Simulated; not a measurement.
The calculation used DFT PBE, scalar-relativistic, plane waves, PAW. All cells share a 420 eV cutoff and Γ-centred k meshes spaced at most about 0.3 Å⁻¹ (about 0.25 or finer for metals, 2π included). No spin polarisation.

Each guess is relaxed in cell and atoms at zero pressure, on a coarse mesh first where it starts far from rest and then on a converged one. The steps can't lower the symmetry of the start, but it can rise. Energies are static (0 K, no zero-point motion).

Two unrelaxed guesses for ZrGa2Se2:

A.

```
Zr Ga Se
1.0
     4.26025    0.00000    0.00000
    -2.13013    3.68949    0.00000
     0.00000    0.00000    7.14504
Zr Ga Se
1 2 2
Direct
  0.00000 0.00000 0.00000
  0.33333 0.66667 0.63487
  0.66667 0.33333 0.36513
  0.66667 0.33333 0.74567
  0.33333 0.66667 0.25433
```

B.

```
Zr Ga Se
1.0
     4.16094    0.00000    0.00000
    -2.08047    3.60348    0.00000
     0.00000    0.00000    7.17937
Zr Ga Se
1 2 2
Direct
  0.00000 0.00000 0.00000
  0.33333 0.66667 0.50000
  0.66667 0.33333 0.50000
  0.33333 0.66667 0.00000
  0.66667 0.33333 0.00000
```

Question: Do they relax into the same structure? If not, which is lower?

Answer: No. A ends lower, by 0.43 eV/atom. A: P-3m1 at 22.5 Å³/atom → P-3m1 at 23.6 Å³/atom; B: P6/mmm at 21.5 Å³/atom → P6/mmm at 23.0 Å³/atom. Counting Se atoms around Ga and Zr (those within 1.25 times the shortest such distance or 1.15 times the sum of covalent radii; the shortest distance is added where it is long for a bond), the end of A has Zr 6, Ga 3 from 3.2 Å and the end of B has Zr 6, Ga 2. End of A. Conventional cell: a = 3.678 Å, c = 10.073 Å. Zr is surrounded by 6 Se at 2.71 Å; around Ga lie 3 Ga at 2.79 Å and 3 Se at 3.24 Å; Se is surrounded by 3 Zr at 2.71 Å. End of B. Conventional cell: a = 4.904 Å, c = 5.514 Å. Zr has 6 Se at 2.83 Å; Ga has 2 Se at 2.76 Å and 3 Ga at 2.83 Å; around Se lie 2 Ga at 2.76 Å, 3 Zr at 2.83 Å and 3 Se at 2.83 Å.

Ends held by symmetry can be saddle points.
